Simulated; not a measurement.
**Si3GeO8: stable or not**

The structure comes from a generated guess, relaxed at this level; another structure or a mixture of phases may lie lower.

The calculation used DFT PBE, scalar-relativistic, plane waves, PAW. Plane waves to 420 eV, a 4×4×4 mesh through Γ for the 12-atom cell and 0.02 eV Gaussian smearing; no spin polarisation.

```cif
data_structure
_symmetry_space_group_name_H-M 'P-4m2'
_symmetry_Int_Tables_number 115
_cell_length_a 5.3609
_cell_length_b 5.3609
_cell_length_c 7.6176
_cell_angle_alpha 90.000
_cell_angle_beta 90.000
_cell_angle_gamma 90.000
_cell_volume 218.93
loop_
_atom_site_label
_atom_site_type_symbol
_atom_site_symmetry_multiplicity
_atom_site_Wyckoff_symbol
_atom_site_fract_x
_atom_site_fract_y
_atom_site_fract_z
_atom_site_occupancy
Si1 Si 1 a 0.00000 0.00000 0.00000 1
Si2 Si 2 g 0.50000 0.00000 0.23953 1
Ge1 Ge 1 c 0.50000 0.50000 0.50000 1
O1 O 4 j 0.74946 0.00000 0.11922 1
O2 O 4 k 0.24325 0.50000 0.63636 1
```

Energies over the elements count from the elements' standard structures at the same level (O₂ as a molecule), with no fitted energy shifts.

**Question.** These tests were run: energy against the elements; phonons at Γ. What do they show?

**Answer.**

| test | result |
| --- | --- |
| energy against the elements | −2.435 eV/atom |
| phonons at Γ | imaginary modes down to 124i cm⁻¹ |

It fails one test: phonons at Γ. So it isn't even a local minimum.

The run for the phonons used a 4×4×4 k mesh.

Wall times, where recorded: PBE single point (12 atoms), 0.96 s; PBE cell relaxation (12 atoms), 3.4 s; PBE phonon run, 63 s. They ran on 4 threads of AMD EPYC 9R45 (Zen 5). Launch command: `dft run input.yaml --threads 4 --pin off --max-ram 8192MiB --backend cpu --events-out ev --progress --plain --runs-dir out`. Each time covers all that its run computed. The hosts were shared, and the program was a development build.
